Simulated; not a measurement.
**Na3P: one input, then a changed one**

The cell was built from the D03 type and relaxed in the same program, and has space group Fm-3m; it needn't be a known or the stable phase.

First run: DFT, PBE, PAW with the program's default frozen-core files, scalar-relativistic.

Command: `dft run input.yaml --threads 1 --pin off --max-ram 3072MiB --backend cpu --events-out ev --progress --plain --runs-dir out` The run took about 25 s on 1 thread of a shared machine.

```yaml
crystal:
  lattice:
    - [0.0, 3.4967300524, 3.4967300524]
    - [3.4967300524, 0.0, 3.4967300524]
    - [3.4967300524, 3.4967300524, 0.0]
  atoms:
    - { symbol: P, position: [0.0, 0.0, 0.0] }
    - { symbol: Na, position: [0.5, 0.5, 0.5] }
    - { symbol: Na, position: [0.25, 0.25, 0.25] }
    - { symbol: Na, position: [0.75, 0.75, 0.75] }
kpoints:
  mp_grid: { grid: [9, 9, 9] }
  band_path:
    path:
      - [0.0, 0.0, 0.0]
      - [0.5, 0.0, 0.5]
      - [0.625, 0.25, 0.625]
      - [0.375, 0.375, 0.75]
      - [0.0, 0.0, 0.0]
      - [0.5, 0.5, 0.5]
      - [0.5, 0.25, 0.75]
      - [0.5, 0.0, 0.5]
    npoints: 14
scf:
  occupations: { method: fermi_dirac, width: 0.08 }
hamiltonian:
  xc: pbe
  pseudopotentials: { kind: paw }
output:
  forces: true
  stress: true
  eigenvalues: true
  efg: { contact_densities: true }
  populations: true
  bader: true
  dos: { projected: true, de: 0.2, e_range: [-14, 8] }
  write_density: true
  write_potential: true
  elf: true
  volumetric_format: npy
```

Result: converged; pressure -0.01 GPa; gap on the k mesh 0.56 eV (the mesh can miss the band edges); 8 SCF iterations.

A second run of a changed input logged this at its end:

```
Error: inconsistent input (magnetization.spin_polarized): false but per-atom `spin:`, `per_species`, `initial_magnetization`, `magnetic_field`, or `spin_locking` is set
```

Problem. What was wrong with the input?

Solution. A moment without spin polarisation, by this change (others could give a like log):
```diff
@@ -5,5 +5,5 @@
     - [3.4967300524, 3.4967300524, 0.0]
   atoms:
-    - { symbol: P, position: [0.0, 0.0, 0.0] }
+    - { symbol: P, position: [0.0, 0.0, 0.0], spin: 2.0 }
     - { symbol: Na, position: [0.5, 0.5, 0.5] }
     - { symbol: Na, position: [0.25, 0.25, 0.25] }
@@ -24,4 +24,5 @@
 scf:
   occupations: { method: fermi_dirac, width: 0.08 }
+  max_iter: 80
 hamiltonian:
   xc: pbe
@@ -33,9 +34,3 @@
   efg: { contact_densities: true }
   populations: true
-  bader: true
-  dos: { projected: true, de: 0.2, e_range: [-14, 8] }
-  write_density: true
-  write_potential: true
-  elf: true
-  volumetric_format: npy
```
